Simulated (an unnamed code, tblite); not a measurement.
## A script for ZnCdSe2 (GFN2-xTB)

These are simulated results from tblite 0.8.0, not measurements. The cell was built from a prototype and was relaxed with r2SCAN in plane waves (unnamed code). It may be hypothetical. All runs are without spin polarisation.

The symmetry is R3m (No. 160, trigonal); a = 4.159 Å, c = 20.590 Å in the conventional setting, 25.70 Å³ an atom. Around Zn lie 4 Se at 2.44–2.51 Å; around Cd lie 4 Se at 2.61–2.64 Å; around Se lie 3 Zn at 2.51 Å and 1 Cd at 2.64 Å; around Se lie 1 Zn at 2.44 Å and 3 Cd at 2.61 Å.

tblite solves periodic systems at the zone centre alone, so the script builds a cluster of 3×3×1 conventional cells (108 atoms), which folds in a coarse mesh of k points.

Input script:

```python
import json
from ase import Atoms
from ase.build import make_supercell
from ase.units import Bohr, GPa, Hartree
from tblite.interface import Calculator

atoms = Atoms(['Zn', 'Cd', 'Se', 'Se'],
              cell=[[2.079438, 1.200564, 6.863176], [-2.079438, 1.200564, 6.863176], [0.0, -2.401129, 6.863176]],
              scaled_positions=[[1.000406, 0.000406, 0.000406], [0.498171, 0.498171, 0.498171], [0.36975, 0.36975, 0.36975], [0.881673, 0.881673, 0.881673]],
              pbc=True)
cluster = make_supercell(atoms, [[0, 3, -3], [3, -3, 0], [-1, -1, -1]])
calc = Calculator('GFN2-xTB', cluster.numbers, cluster.positions / Bohr, lattice=cluster.cell[:] / Bohr, periodic=cluster.pbc)
calc.set('temperature', 0.02 / Hartree)
calc.set('max-iter', 150)
res = calc.singlepoint()
levels = res.get('orbital-energies') * Hartree
nv = round(res.get('orbital-occupations').sum() / 2)
cells = len(cluster) // len(atoms)
out = {'energy_per_cell': res.get('energy') * Hartree / cells, 'homo': levels[nv - 1], 'lumo': levels[nv],
       'stress': (-res.get('virial') * Hartree / cluster.get_volume() / GPa).tolist(), 'charges': res.get('charges')[:len(atoms)].tolist(), 'electrons': 2 * nv / cells}
json.dump(out, open('results.json', 'w'))
for key, value in out.items():
    print(key, value)
```

Command: `python run.py`.

Output:

```
------------------------------------------------------------
  cycle        total energy    energy error   density error
------------------------------------------------------------
      1     -183.9337540440  -1.8433580E+02   6.4963339E-01
      2     -189.2938236207  -5.3600696E+00   7.0716438E-01
      3     -207.2821428220  -1.7988319E+01   3.2807371E-01
      4     -207.0251960555   2.5694677E-01   2.4777862E-01
      5     -208.6258621719  -1.6006661E+00   4.0206823E-02
      6     -208.5883342240   3.7527948E-02   4.7327661E-02
      7     -208.6272297879  -3.8895564E-02   1.4684219E-02
      8     -208.6064584942   2.0771294E-02   1.8994605E-02
      9     -208.6097558502  -3.2973560E-03   1.5583706E-02
     10     -208.6227089415  -1.2953091E-02   7.2236095E-03
     11     -208.6310611299  -8.3521884E-03   2.2214829E-03
     12     -208.6316134550  -5.5232506E-04   1.1744211E-03
     13     -208.6315835262   2.9928810E-05   5.2066647E-04
     14     -208.6316216390  -3.8112861E-05   1.1480785E-04
     15     -208.6316234893  -1.8502809E-06   5.3776474E-05
     16     -208.6316238837  -3.9438427E-07   1.8081985E-05
------------------------------------------------------------

energy_per_cell -210.265024236649
homo -10.466415722234792
lumo -7.592278312304866
stress [[3.4550534192035993, -1.1638047604394332e-05, -1.3351429297013796e-06], [-1.1638047604263606e-05, 3.45501085318062, -4.0962028571558774e-07], [-1.3351429297145728e-06, -4.096202857152698e-07, 2.1618339181231616]]
charges [0.2680704325805101, 0.2565429524551971, -0.2237814039570877, -0.3008300283403169]
electrons 16.0
```

The cycle table is in hartree for the whole cluster, and the lines after it are in eV (the energy for one cell). The printed stress is in GPa and positive in compression, and the pressure is its mean diagonal.

GFN2-xTB gives a gap of 2.87 eV. On the same cell, plane-wave PBE (unnamed code, 8×8×8 k points and the special points) gives a gap of 0.69 eV and r2SCAN a gap of 1.20 eV; on shared hosts these took about 24 and 68 core-seconds on the 4-atom cell. Semilocal gaps usually lie below measured ones. xTB was fitted to molecules, so gaps, charges and pressures of solids can be far off, and the gap also depends on the size of the cluster.

The same script was run on cells scaled at fixed shape and fractional coordinates:

```json
{"volume (Å³/atom)": "22.62", "energy (meV/atom)": "117.0", "pressure (GPa, positive in compression)": "9.91", "gap (eV)": "4.63"}
{"volume (Å³/atom)": "24.16", "energy (meV/atom)": "42.1", "pressure (GPa, positive in compression)": "5.90", "gap (eV)": "3.85"}
{"volume (Å³/atom)": "25.70", "energy (meV/atom)": "0.0", "pressure (GPa, positive in compression)": "3.02", "gap (eV)": "2.87"}
{"volume (Å³/atom)": "27.24", "energy (meV/atom)": "-18.4", "pressure (GPa, positive in compression)": "0.88", "gap (eV)": "2.12"}
{"volume (Å³/atom)": "28.78", "energy (meV/atom)": "-19.0", "pressure (GPa, positive in compression)": "-0.74", "gap (eV)": "1.54"}
```

A Birch-Murnaghan fit puts the minimum at 28.06 Å³/atom, 9.2 % above the given cell, with a bulk modulus of 28.1 GPa at fixed shape.

xTB was fitted mostly to molecules, and a small cluster samples few k points, so gaps, pressures and kinks along a curve can be far from a solid's.

Spin-orbit coupling is left out.
